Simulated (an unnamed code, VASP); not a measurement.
# Hf3B2: VASP beside the unnamed code

```
Hf B
1.0
     3.98621    0.00000    0.00000
    -1.99310    3.45216    0.00000
     0.00000    0.00000    4.83493
Hf B
3 2
Cartesian
  1.9931 1.1507 1.7408
  0.0000 2.3014 3.0942
  0.0000 0.0000 0.0000
  1.9931 1.1507 4.1462
  0.0000 2.3014 0.6887
```

Change from the starting cell: species swapped into the Ga3Ni2 type (P-3m1, No. 164).

Alike in both runs: task relaxation of cell and atoms; functional PBE; k mesh 6 × 6 × 4; occupations gaussian, width 0.1 eV; no spin polarisation.

|  | VASP | unnamed code |
| --- | --- | --- |
| version | VASP 6.6.1 | unnamed code |
| potentials or method | VASP PAW PBE potentials, release 64 (Hf_pv, B) | scalar-relativistic, plane waves, PAW |
| plane-wave cutoff (eV) | 600 | 420 |
| valence electrons in the cell | 36 | 84 |

The unnamed code gave:

| Quantity | Value |
| --- | --- |
| gap on the k mesh at the Fermi level, each at its own relaxed structure (eV) | none |
| relaxed volume (Å³/atom) | 15.73 |
| relaxed cell length with the largest relative difference (Å) | 4.067 |
| energy change over the relaxation (meV/atom) | -409 |

Problem. Estimate VASP's values.

Solution. gap on the k mesh at the Fermi level, each at its own relaxed structure (eV): none; relaxed volume (Å³/atom): 15.69; relaxed cell length with the largest relative difference (Å): 4.060; energy change over the relaxation (meV/atom): -403.

A gap of «none» marks a metal or a gap that the smearing closes. The two sets of potentials don't hold the same shells in valence.

Caveats: the volume moved by over 15 % (VASP). The runs have no spin-orbit coupling, so splittings on Hf are missing.

How long it took:

- unnamed code: 55 s of wall time on 1 thread of an Arm Neoverse V1, started by `dft run input.yaml --threads 1 --pin off --max-ram 2560MiB --backend cpu --events-out ev --progress --plain --runs-dir out`.

Each time is that of a single run on a host shared with other jobs, which can slow it. The unnamed code's time covers its whole relaxation, of 9 steps. The unnamed code was a development build. These times show the scale of the cost.
